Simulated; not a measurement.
Method: DFT PBE, scalar-relativistic, plane waves, PAW. All cells share a 420 eV cutoff and Γ-centred k meshes spaced at most about 0.3 Å⁻¹ (about 0.25 or finer for metals, 2π included). No spin polarisation.

Temperature and zero-point effects are left out.

Two forms of Nb3H were relaxed alike.

1.

```xyz
8
Lattice="4.7692 0.0000 0.0000 2.3713 5.0369 0.0000 2.3832 1.6270 4.7728" Properties=species:S:1:pos:R:3 pbc="T T T"
Nb    1.1856    2.5184    0.0000
Nb    1.1916    0.8135    2.3864
Nb    5.8825    5.3212    0.8388
Nb    5.9229    3.6490    3.1857
Nb    3.6411    1.3427    3.9340
Nb    3.6008    3.0149    1.5871
H     2.9346    4.7179    0.9617
H     6.5891    1.9460    3.8111
```

2.

```xyz
8
Lattice="4.1350 -2.3728 0.0000 4.1350 2.3728 0.0000 -0.0174 0.0000 5.8457" Properties=species:S:1:pos:R:3 pbc="T T T"
Nb    2.7078    0.0395    1.9556
Nb   -0.0087    0.0000    2.9228
Nb    5.5534    0.0395    0.9672
Nb    5.5447   -0.0395    3.8901
Nb    2.6991   -0.0395    4.8784
Nb    0.0000    0.0000    0.0000
H     4.1306   -1.1354    1.4614
H     4.1219    1.1354    4.3843
```

**Question.** Which form is favoured at zero pressure, and by what margin per atom?

**Answer.** They are level within the accuracy (4 meV/atom apart, with cell 2 the lower in these runs). Cell 1 has space group P-1 (No. 2), 14.3 Å³/atom and no gap on its mesh; cell 2 has space group C2/c (No. 15), 14.3 Å³/atom and no gap. In cell 1, around Nb on a site of symmetry -1 lie 8 Nb at 2.88–2.93 Å, 4 H at 2.97–3.06 Å and 6 Nb at 3.33–3.42 Å; around Nb on a second site of symmetry -1 lie 2 H at 1.93 Å, 8 Nb at 2.84–2.95 Å and 6 Nb at 3.32–3.41 Å; H has 4 Nb at 1.92–1.93 Å, 1 H at 2.32 Å and 4 Nb at 2.97–3.06 Å; 2 more sites not described. In cell 2, around Nb on a site of symmetry 1 lie 1 H at 1.91 Å, 8 Nb at 2.88–3.01 Å, 2 H at 3.01–3.02 Å and 6 Nb at 3.27–3.43 Å; Nb on a site of symmetry -1 has 2 H at 1.91 Å, 8 Nb at 2.88–2.96 Å and 6 Nb at 3.34–3.42 Å; H has 4 Nb at 1.91 Å. Origin: cell 1 and cell 2, each invented, then shaken at random and relaxed again.

The k mesh leaves some 4 meV/atom of noise in the energy of each metallic cell. With hydrogen, zero-point motion can shift such differences by 10 meV/atom or more. Cells relaxed within their symmetry can be saddle points.
